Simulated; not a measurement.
input.yaml

```yaml
crystal:
  lattice:
    - [3.6856818066, 0.0, 0.0]
    - [-1.8428409033, 3.1918940748, 0.0]
    - [0.0, 0.0, 5.7567941452]
  atoms:
    - { symbol: "Y", position: [0.3333333333, 0.6666666667, 0.25] }
    - { symbol: "Y", position: [0.6666666667, 0.3333333333, 0.75] }
hamiltonian:
  xc: revpbe
  pseudopotentials:
    kind: paw
    paw:
      "Y": "pseudopotentials/Y.paw"
basis:
  ecutwfc: 420
  fft_grid_basis: typed
kpoints:
  mp_grid: { grid: [16, 16, 9], shift: [0, 0, 0] }
magnetization:
  spin_polarized: false
scf:
  occupations: { method: fermi_dirac, width: 0.1 }
```

and its output:

```
Engine: dft, x86_64-unknown-linux-gnu
Pseudopotentials: kind: paw
Pseudopotential: Y, paw, valence charge 11, recommended cutoff 420 eV (normal) 
Functional definition: revPBE
  parameter kappa = 1.245
  parameter beta = 0.06672455060314922
  exchange = pbe_x(kappa = kappa, mu = beta*pi^2/3)
  correlation = pbe_c(beta = beta)
Crystal: 2 atoms, lattice volume = 67.725 Å³
Basis set: ecut = 420 eV, 1339 PW (Γ)
Bands: 15, of which v1, the nominal top of the filled ones, is band 11 counted from 1 (10 counted from 0)
Symmetry: 24 space group operations
Space group: P63/mmc (ITA 194), of the structure as read, at distance tolerance 4.1e-5 Å
k-points: 150 of 2304
Non-local potential: Y, projectors of the file, l = 0: 3, l = 1: 2, l = 2: 2, l = 3: 1
PAW form: soft (Blöchl's): semilocal exchange-correlation on the pseudo side does not see the compensation charge
PAW frozen core: Y, regenerated for the run's functional, and the local potential with it (the file was generated under x = pbe(κ = 0.804, μ = 0.2195149727645171), c = pbe(β = 0.06672455060314922))
PAW one-centre angular grid: Y, 590 points (default); XC on 64 Gauss nodes
Initial density: superposition of atomic densities (neutral atoms: chi_scale 0, normalization atom), corrected by the library's trained network
Initial wavefunctions: pseudopotential atomic-orbital guess
Functional: x = revpbe(κ = 1.245, μ = 0.2195149727645171), c = pbe(β = 0.06672455060314922)
SCF iter   1: F=—  HF=-7707.078769 eV  |F-HF|=—  |Δ(HF+E_count)|=         —  Δρ=2.18e-3  dr2=2.22e-3  ethr=1.77e-3  ⟨swp⟩=4.3  Hψ=9755  notcnv=0
SCF iter   2: F=—  HF=-7707.080197 eV  |F-HF|=—  |Δ(HF+E_count)|=   1.43e-3  Δρ=1.44e-3  dr2=9.79e-4  ethr=1.01e-5  ⟨swp⟩=2.1  Hψ=4883  notcnv=0
SCF iter   3: F=—  HF=-7707.081133 eV  |F-HF|=—  |Δ(HF+E_count)|=   9.36e-4  Δρ=2.81e-4  dr2=6.99e-5  ethr=4.45e-6  ⟨swp⟩=3.0  Hψ=3777  notcnv=0
SCF iter   4: F=—  HF=-7707.081117 eV  |F-HF|=—  |Δ(HF+E_count)|=   1.60e-5  Δρ=1.61e-4  dr2=1.05e-5  ethr=3.18e-7  ⟨swp⟩=2.6  Hψ=3496  notcnv=0
iter 5 did not close the SCF: its close was put off for the readings that it lacked (scf_convergence_deferred on its scf_iter line)
SCF iter   5: F=-7707.081119 eV  HF=-7707.081119 eV  |F-HF|=1.89e-8  |Δ(HF+E_count)|=   2.06e-6  Δρ=1.38e-5  dr2=6.90e-8  ethr=4.76e-8  ⟨swp⟩=2.5  Hψ=4025  notcnv=0
SCF iter   6: F=-7707.081119 eV  HF=-7707.081119 eV  |F-HF|=4.99e-9  |Δ(HF+E_count)|=   1.56e-9  Δρ=4.04e-6  dr2=8.93e-9  ethr=3.14e-10  ⟨swp⟩=1.0  Hψ=6593  notcnv=0
SCF 1 converged in 6 iterations: F = -7707.081119 eV  dr2 = 8.93e-9
SCF converged after 6 iterations
Free energy (F): -7707.081119 eV
Harris-Foulkes:  -7707.081119 eV  (|F-HF|=4.99e-9)
Internal energy: -7706.956907 eV  (E = F + TS)
E sigma→0 (E₀):  -7707.019013 eV
Entropy (-TS):   -0.124212 eV (-62.106 meV/atom)
Fermi energy:    9.062448 eV
--- Per-component energies (eV) ---
  E_band       = -251.231002
  E_kinetic    = 607.907954
  E_local      = -1249.740138  (includes V_loc(G=0)·N_el)
  E_nonlocal   = 98.815413
  E_hartree    = 396.731361
  E_xc         = -345.987354
  E_vxc        = -396.388072  (∫ρ·V_xc dr)
  E_paw        = -5659.579179  (= ΣΔE_a)
  E_vpaw       = -105.285760  (= ΣTr[D̂ρ^β])
  E_aug_tail   = 0.000007  (compensation charges beyond the density's cutoff)
  E_ewald      = -1555.001534
  E_core_change = -0.103437  (= ΣΔE_core)
  E_smearing   = -0.124212  (= −TS)
  E_closure    = -0.000000  (closes the sum)
  Σ components = -7707.081119   (vs F -7707.081119, Δ=0.00e0)
```

Run time: the run behind this (2 atoms in its input) took 9.2 s of wall time on one thread (processor not recorded). The program was a development build.
